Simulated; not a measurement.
## SnGeO4 (tetragonal HfO2 sites, P2_1/m) by several functionals

All numbers come from a PAW code. Non-magnetic throughout. Whether this structure exists isn't addressed.

Structure: SnGeO4 on the sites of tetragonal HfO2 (relaxed group P2_1/m) (no longer in that coordination), at its r2SCAN minimum. Space group P2_1/m (No. 11), monoclinic; a = 5.663 Å, b = 3.669 Å, c = 6.559 Å, β = 99.6° in the conventional setting, 11.20 Å³ an atom. Ge has 5 O at 1.75–1.93 Å; O has 1 Ge at 1.75 Å and 1 Sn at 1.93 Å; O has 2 Ge at 1.92 Å and 1 Sn at 2.13 Å; Sn has 5 O at 1.93–2.13 Å; O has 1 Ge at 1.80 Å and 1 Sn at 2.02 Å; O has 1 Ge at 1.93 Å and 2 Sn at 2.03 Å.

```
Ge O Sn
1.0
     5.64535    0.00000    0.44445
     0.00000    3.66922    0.00000
     0.58417    0.00000    6.53330
Ge O Sn
2 8 2
Direct
  0.21864 0.25000 0.17559
  0.78136 0.75000 0.82441
  0.36932 0.25000 0.91952
  0.63068 0.75000 0.08048
  0.12252 0.75000 0.16885
  0.87748 0.25000 0.83115
  0.40766 0.25000 0.37093
  0.59234 0.75000 0.62907
  0.08761 0.75000 0.64379
  0.91239 0.25000 0.35621
  0.23589 0.25000 0.66686
  0.76411 0.75000 0.33314
```

Band edges at fixed r2SCAN geometry:

| level | k mesh | gap (eV) | kind | edges | least direct gap (eV) |
| --- | --- | --- | --- | --- | --- |
| PBE | 6×8×4 | 1.28 | indirect | A–E (0.80) → Γ | 1.41 |
| PBE+SOC | 6×8×4 | 1.28 | indirect | A–E (0.82) → Γ | 1.41 |
| r2SCAN | 6×8×4 | 1.85 | indirect | A–E (0.82) → Γ | 1.99 |
| HSE06 | 4×4×2 | 2.92 | indirect | A–E (0.82) → Γ | 3.09 |
| PBE0 | 4×4×2 | 3.64 | indirect | Z → Γ | 3.80 |

PBE, PBE+SOC: smearing of 0.02 eV; the others have fixed occupations.
Wave cutoffs: 420 eV, 500 eV (r2SCAN).
Points off the special ones are mesh points or PBE's searched band edges, reused at the other levels.

HSE06 gives an indirect gap of 2.92 eV, from A–E (0.82 of the way from A) to Γ; the least direct gap is 3.09 eV at Γ. Spin-orbit coupling changes the PBE gap by +0.002 eV, to 1.28 eV.

r2SCAN covers 35 % of the step from PBE to HSE06. Spin-orbit coupling moves PBE's least or direct gap by up to 0.003 eV, so it can be left out where a tenth of an eV counts. All these functionals give a gap of the same kind, indirect.

r2SCAN (ground state on 4×6×4): The clamped-ion dielectric constant comes out as a tensor with principal values 3.99, 4.37, 4.38. Born charges, averaged over directions: Ge +4.00, O -2.11 to -1.89, Sn +4.22 e. The program notes that the ground state's band table doesn't vouch for all the bands that the response reads.

Only the levels marked +SOC include spin-orbit coupling.

The meshes of the hybrids are coarse, so their gaps aren't converged to the digits shown.

Run times: 8 timed runs behind this (inputs of 12 atoms) took 10 s to 2.5 min of wall time each (median 49 s), on one NVIDIA H100 GPU, with 2 threads of AMD EPYC 7R13 (Zen 3). For example: r2SCAN single point, 10 s; PBE band structure, 21 s; r2SCAN relaxation, 40 s; PBE0 single point, 58 s; HSE06 single point, 64 s; PBE relaxation, 2.5 min. Each time covers all that its run computed. The hosts were shared, so the times are rough. The program was a development build.
